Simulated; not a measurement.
An input:

```yaml
crystal:
  lattice:
    - [-2.8359049291, 2.8359049291, 2.8359049291]
    - [2.8359049291, -2.8359049291, 2.8359049291]
    - [2.8359049291, 2.8359049291, -2.8359049291]
  atoms:
    - { symbol: Rb, position: [0.0, 0.0, 0.0] }
hamiltonian:
  xc: pbe
  pseudopotentials:
    kind: paw
    paw:
      Rb: "pseudopotentials/Rb.paw"
basis:
  ecutwfc: 420
  fft_grid_basis: typed
kpoints:
  mp_grid: { grid: [3, 3, 3], shift: [0, 0, 0] }
magnetization:
  spin_polarized: false
scf:
  occupations: { method: fermi_dirac, width: 0.1 }
  lower_state_search: "off"
output:
  stress: true
```

and its output:

```
Engine: dft, x86_64-unknown-linux-gnu
Pseudopotentials: kind: paw
Pseudopotential: Rb, paw, valence charge 9, recommended cutoff 420 eV (normal) 
Functional definition: PBE
  parameter kappa = 0.804
  parameter beta = 0.06672455060314922
  exchange = pbe_x(kappa = kappa, mu = beta*pi^2/3)
  correlation = pbe_c(beta = beta)
Crystal: 1 atoms, lattice volume = 91.229 Å³
Basis set: ecut = 420 eV, 1745 PW (Γ)
Bands: 9, of which v1, the nominal top of the filled ones, is band 5 counted from 1 (4 counted from 0)
Symmetry: 48 space group operations
Space group: Im-3m (ITA 229), of the structure as read, at distance tolerance 4.5e-5 Å
k-points: 4 of 27
Non-local potential: Rb, projectors of the file, l = 0: 3, l = 1: 2, l = 2: 2
PAW form: soft (Blöchl's): semilocal exchange-correlation on the pseudo side does not see the compensation charge
PAW one-centre angular grid: Rb, 110 points (default); XC on 64 Gauss nodes
Initial density: superposition of atomic densities (neutral atoms: chi_scale 0, normalization atom), corrected by the library's trained network
Initial wavefunctions: pseudopotential atomic-orbital guess
Functional: x = pbe(κ = 0.804, μ = 0.2195149727645171), c = pbe(β = 0.06672455060314922)
SCF iter   1: F=—  HF=-3267.442467 eV  |F-HF|=—  |Δ(HF+E_count)|=         —  Δρ=1.52e-4  dr2=1.43e-5  ethr=1.77e-3  ⟨swp⟩=7.8  Hψ=296  notcnv=0
SCF iter   2: F=—  HF=-3267.444415 eV  |F-HF|=—  |Δ(HF+E_count)|=   1.95e-3  Δρ=9.26e-5  dr2=1.07e-5  ethr=1.59e-7  ⟨swp⟩=3.0  Hψ=103  notcnv=0
SCF iter   3: F=—  HF=-3267.444415 eV  |F-HF|=—  |Δ(HF+E_count)|=   3.85e-7  Δρ=6.02e-5  dr2=4.40e-6  ethr=1.19e-7  ⟨swp⟩=1.5  Hψ=38  notcnv=0
SCF iter   4: F=—  HF=-3267.444416 eV  |F-HF|=—  |Δ(HF+E_count)|=   6.49e-7  Δρ=1.21e-5  dr2=1.11e-7  ethr=4.89e-8  ⟨swp⟩=1.8  Hψ=42  notcnv=0
iter 5 did not close the SCF: its close was put off for the readings that it lacked (scf_convergence_deferred on its scf_iter line)
SCF iter   5: F=-3267.444416 eV  HF=-3267.444416 eV  |F-HF|=4.92e-9  |Δ(HF+E_count)|=   6.48e-8  Δρ=5.80e-6  dr2=4.43e-8  ethr=1.23e-9  ⟨swp⟩=2.5  Hψ=54  notcnv=0
SCF iter   6: F=-3267.444416 eV  HF=-3267.444416 eV  |F-HF|=2.39e-9  |Δ(HF+E_count)|=   5.12e-9  Δρ=2.81e-6  dr2=1.05e-8  ethr=4.92e-10  ⟨swp⟩=3.0  Hψ=124  notcnv=0
SCF 1 converged in 6 iterations: F = -3267.444416 eV  dr2 = 1.05e-8
SCF converged after 6 iterations
Free energy (F): -3267.444416 eV
Harris-Foulkes:  -3267.444416 eV  (|F-HF|=2.39e-9)
Internal energy: -3267.431266 eV  (E = F + TS)
E sigma→0 (E₀):  -3267.437841 eV
Entropy (-TS):   -0.013150 eV (-13.150 meV/atom)
Fermi energy:    1.961172 eV
--- Per-component energies (eV) ---
  E_band       = -119.147768
  E_kinetic    = 190.600683
  E_local      = -709.131950  (includes V_loc(G=0)·N_el)
  E_nonlocal   = 173.610330
  E_hartree    = 198.939115
  E_xc         = -129.233127
  E_vxc        = -135.129252  (∫ρ·V_xc dr)
  E_paw        = -2618.023819  (= ΣΔE_a)
  E_vpaw       = -36.976839  (= ΣTr[D̂ρ^β])
  E_aug_tail   = -0.000001  (compensation charges beyond the density's cutoff)
  E_ewald      = -374.192497
  E_smearing   = -0.013150  (= −TS)
  E_closure    = 0.000000  (closes the sum)
  Σ components = -3267.444416   (vs F -3267.444416, Δ=0.00e0)
--- Stress (GPa, compression-positive) ---
       -0.099750      -0.000000       0.000000
        0.000000      -0.099750      -0.000000
        0.000000      -0.000000      -0.099750
  P = ⅓ Tr σ = -0.0998 GPa (-0.998 kbar)
```

Launched by

```sh
dft run input.yaml --threads 1 --pin off --max-ram 3584MiB --backend cpu --events-out ev --progress --plain --runs-dir out
```

On 1 thread of Intel(R) Xeon(R) Platinum 8259CL CPU @ 2.50GHz (Skylake/Cascade Lake) (shared host) this took about 0.79 s of wall time and 0.79 s of CPU time.
